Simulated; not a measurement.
## Relaxing TaAg₂

Method: DFT PBE, scalar-relativistic, plane waves, PAW. Cutoff 420 eV, Γ-centred k mesh, Gaussian smearing, no spin polarisation in the final step.

This is the end of a relaxation of cell and atoms.

```xyz
3
Lattice="4.7054 0.0000 0.0000 -2.3527 4.0750 0.0000 0.0000 0.0000 2.7274" Properties=species:S:1:pos:R:3 pbc="T T T"
Ta    0.0000    0.0000    0.0000
Ag    0.0000    2.7167    1.3637
Ag    2.3527    1.3583    1.3637
```

Energies over the elements count from the elements' standard structures at the same level, with no empirical corrections.

(1) What space group does it have?

(2) What is its formation energy per atom?

(3) Is it a metal?

## Answers

(1) P6/mmm (No. 191). Conventional cell: a = 4.705 Å, c = 2.727 Å. Ta has 2 Ta at 2.73 Å and 12 Ag at 3.04 Å; Ag has 5 Ag at 2.72–2.73 Å and 6 Ta at 3.04 Å.

(2) 0.32 eV/atom.

(3) Yes, bands cross the Fermi level on the 12×12×16 mesh.

The final run used a 12×12×16 mesh on its 3-atom cell and 0.10 eV smearing. The k mesh leaves about 4 meV/atom of noise in metals. Spin–orbit coupling is left out. The cell came from a trial start, so TaAg₂ may not exist in this structure.

Cost: 6 runs of about 6.2 core-minutes in all, on Arm Neoverse V1 (shared hosts).